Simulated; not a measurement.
Input

```yaml
crystal:
  lattice:
    - [0.0, 3.5802174126, 3.5802174126]
    - [3.5802174126, 0.0, 3.5802174126]
    - [3.5802174126, 3.5802174126, 0.0]
  atoms:
    - { symbol: Sb, position: [0.125, 0.125, 0.125] }
    - { symbol: Sb, position: [0.875, 0.875, 0.875] }
hamiltonian:
  xc: blyp
  pseudopotentials:
    kind: paw
    paw:
      Sb: "pseudopotentials/Sb.paw"
basis:
  ecutwfc: 420
  fft_grid_basis: typed
kpoints:
  mp_grid: { grid: [13, 13, 13], shift: [0, 0, 0] }
magnetization:
  spin_polarized: false
scf:
  occupations: { method: fermi_dirac, width: 0.1 }
```

Output

```
Engine: dft, aarch64-unknown-linux-gnu
Pseudopotentials: kind: paw
Pseudopotential: Sb, paw, valence charge 15, recommended cutoff 420 eV (normal) 
Functional definition: BLYP
  parameter beta = 0.0042
  parameter a = 0.04918
  parameter b = 0.132
  parameter c = 0.2533
  parameter d = 0.349
  exchange = b88_x(beta = beta)
  correlation = lyp_c(a = a, b = b, c = c, d = d)
Crystal: 2 atoms, lattice volume = 91.782 Å³
Basis set: ecut = 420 eV, 1807 PW (Γ), exchange–correlation on 72×72×72 points (8 copies of the dense FFT grid, shifted against one another)
Bands: 19, of which v1, the nominal top of the filled ones, is band 15 counted from 1 (14 counted from 0)
Symmetry: 48 space group operations
Space group: Fd-3m (ITA 227), of the structure as read, at distance tolerance 4.5e-5 Å
k-points: 84 of 2197
Non-local potential: Sb, projectors of the file, l = 0: 2, l = 1: 2, l = 2: 2, l = 3: 2
PAW form: soft (Blöchl's): semilocal exchange-correlation on the pseudo side does not see the compensation charge
PAW frozen core: Sb, regenerated for the run's functional, and the local potential with it (the file was generated under x = pbe(κ = 0.804, μ = 0.2195149727645171), c = pbe(β = 0.06672455060314922))
PAW one-centre angular grid: Sb, 590 points (default); XC on 64 Gauss nodes
Initial density: superposition of atomic densities (neutral atoms: chi_scale 0, normalization atom), corrected by the library's trained network
Initial wavefunctions: pseudopotential atomic-orbital guess
Functional: x = b88, c = lyp
SCF iter   1: F=—  HF=-13002.181048 eV  |F-HF|=—  |Δ(HF+E_count)|=         —  Δρ=4.35e-3  dr2=1.87e-2  ethr=1.77e-3  ⟨swp⟩=6.5  Hψ=8272  notcnv=0
SCF iter   2: F=—  HF=-13002.175515 eV  |F-HF|=—  |Δ(HF+E_count)|=   5.53e-3  Δρ=2.85e-3  dr2=9.31e-3  ethr=6.22e-5  ⟨swp⟩=2.0  Hψ=2387  notcnv=0
SCF iter   3: F=—  HF=-13002.172264 eV  |F-HF|=—  |Δ(HF+E_count)|=   3.25e-3  Δρ=9.24e-4  dr2=5.06e-4  ethr=3.10e-5  ⟨swp⟩=2.2  Hψ=2231  notcnv=0
SCF iter   4: F=—  HF=-13002.172091 eV  |F-HF|=—  |Δ(HF+E_count)|=   1.74e-4  Δρ=2.31e-4  dr2=6.45e-5  ethr=1.69e-6  ⟨swp⟩=2.0  Hψ=2885  notcnv=0
SCF iter   5: F=—  HF=-13002.172054 eV  |F-HF|=—  |Δ(HF+E_count)|=   3.66e-5  Δρ=1.06e-4  dr2=6.67e-6  ethr=2.15e-7  ⟨swp⟩=2.4  Hψ=2897  notcnv=0
SCF iter   6: F=-13002.172050 eV  HF=-13002.172050 eV  |F-HF|=4.69e-8  |Δ(HF+E_count)|=   4.33e-6  Δρ=8.87e-6  dr2=4.17e-8  ethr=3.33e-10  ⟨swp⟩=2.0  Hψ=5204  notcnv=0
SCF 1 converged in 6 iterations: F = -13002.172050 eV  dr2 = 4.17e-8
SCF converged after 6 iterations
Free energy (F): -13002.172050 eV
Harris-Foulkes:  -13002.172050 eV  (|F-HF|=4.69e-8)
Internal energy: -13002.134969 eV  (E = F + TS)
E sigma→0 (E₀):  -13002.153509 eV
Entropy (-TS):   -0.037081 eV (-18.540 meV/atom)
Fermi energy:    5.468235 eV
--- Per-component energies (eV) ---
  E_band       = -464.586554
  E_kinetic    = 412.842405
  E_local      = -4044.408840  (includes V_loc(G=0)·N_el)
  E_nonlocal   = 715.857339
  E_hartree    = 1807.673698
  E_xc         = -272.087701
  E_vxc        = -185.254312  (∫ρ·V_xc dr)
  E_paw        = -9184.475917  (= ΣΔE_a)
  E_vpaw       = -978.984170  (= ΣTr[D̂ρ^β])
  E_aug_tail   = -0.000003  (compensation charges beyond the density's cutoff)
  E_ewald      = -2437.393315
  E_core_change = -0.142634  (= ΣΔE_core)
  E_smearing   = -0.037081  (= −TS)
  E_closure    = -0.000000  (closes the sum)
  Σ components = -13002.172050   (vs F -13002.172050, Δ=0.00e0)
```

Cost: the run behind this (2 atoms in its input) took 3.1 s (wall time) on 2 threads of Arm Neoverse V1. The host was shared, and the program was a development build.
